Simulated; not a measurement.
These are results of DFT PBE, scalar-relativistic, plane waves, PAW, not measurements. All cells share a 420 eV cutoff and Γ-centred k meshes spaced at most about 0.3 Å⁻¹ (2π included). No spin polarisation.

Temperature and zero-point effects are left out.

Compare these two cells of AlB2Sb3, each relaxed at this level.

1.

```cif
data_structure
_symmetry_space_group_name_H-M 'Cc'
_symmetry_Int_Tables_number 9
_cell_length_a 6.8506
_cell_length_b 11.9229
_cell_length_c 6.7772
_cell_angle_alpha 90.000
_cell_angle_beta 108.698
_cell_angle_gamma 90.000
_cell_volume 524.33
loop_
_atom_site_label
_atom_site_type_symbol
_atom_site_symmetry_multiplicity
_atom_site_Wyckoff_symbol
_atom_site_fract_x
_atom_site_fract_y
_atom_site_fract_z
_atom_site_occupancy
Al1 Al 4 a 0.50081 0.41718 0.00414 1
B1 B 4 a 0.50215 0.08452 0.99963 1
B2 B 4 a 0.99908 0.26089 0.99975 1
Sb1 Sb 4 a 0.90808 0.42198 0.13733 1
Sb2 Sb 4 a 0.85257 0.10695 0.10059 1
Sb3 Sb 4 a 0.36231 0.23332 0.13355 1
```

2.

```cif
data_structure
_symmetry_space_group_name_H-M 'I-4m2'
_symmetry_Int_Tables_number 119
_cell_length_a 3.9184
_cell_length_b 3.9184
_cell_length_c 17.1461
_cell_angle_alpha 90.000
_cell_angle_beta 90.000
_cell_angle_gamma 90.000
_cell_volume 263.26
loop_
_atom_site_label
_atom_site_type_symbol
_atom_site_symmetry_multiplicity
_atom_site_Wyckoff_symbol
_atom_site_fract_x
_atom_site_fract_y
_atom_site_fract_z
_atom_site_occupancy
Al1 Al 2 d 0.50000 0.00000 0.25000 1
B1 B 4 f 0.00000 0.50000 0.07420 1
Sb1 Sb 2 a 0.00000 0.00000 0.00000 1
Sb2 Sb 4 e 0.50000 0.50000 0.14906 1
```

Problem. Which is lower in energy, and by how much?

Solution. Cell 1 is lower, by 30 meV/atom. Cell 1 has Al and B ordered on zinc blende sites, space group Cc (No. 9), 21.8 Å³/atom and a gap of 0.51 eV on its mesh; cell 2 has Al and B ordered on zinc blende sites, space group I-4m2 (No. 119), 21.9 Å³/atom and a gap of 0.25 eV. Counting Sb atoms around Al and B (those within 1.25 times the shortest such distance or 1.15 times the sum of covalent radii, 1.27 where that leaves under three), cell 1 and cell 2 both have Al 4, B 4. Even the lower one lies +0.30 eV/atom against the reference forms of the elements (uncorrected), so neither is stable at this level. Both come from invented guesses. The lowest form computed isn't among them: it has Al and B ordered on wurtzite sites, space group Cmc2_1 (No. 36), 21.7 Å³/atom and lies 21 meV/atom below the best shown.

These runs have no spin–orbit coupling, which can matter for Sb. Kohn–Sham gaps at this level usually fall short of measured ones. The missing spin–orbit coupling can work the other way here. Cells relaxed within their symmetry can be saddle points. Some structure types and database cells were kept out of the candidates from the start, so a known form may be missing.
